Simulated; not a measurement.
Fe, diamond: geometry optimisation

These are results of an electronic-structure code, DFT, r2SCAN, plane waves (500 eV) with PAW, scalar-relativistic, not measurements. (PAW data from PBE, frozen cores regenerated.)

k-point mesh 11×11×11, Fermi-Dirac smearing 0.05 eV, starting moments 2.50, -2.50 μB. Cell and atoms relax.

Starting structure:

```
CELL_PARAMETERS angstrom
0.00000 2.51451 2.51451
2.51451 0.00000 2.51451
2.51451 2.51451 0.00000
ATOMIC_POSITIONS crystal
Fe 0.12500 0.12500 0.12500
Fe 0.87500 0.87500 0.87500
```

Problem. What cell does the relaxation end in?

Solution. Fd-3m (spin ignored) with a = 5.044 Å; 16.05 Å³ per atom against 15.90 at the start (0.9 %).

Problem. How much energy does the relaxation gain?

Solution. 0.1 meV per atom.

Problem. Which magnetic state does it end in?

Solution. antiferromagnetic, largest moment 1.85 μB in the atomic sphere; moments 1.85, -1.85 μB.

Time and hardware: the r2SCAN relaxation behind this (2 atoms in its input) needed 2.8 min (wall time) on one thread of Intel Xeon Platinum 8259CL (Skylake/Cascade Lake). The host was shared with other jobs. The program was a development build.
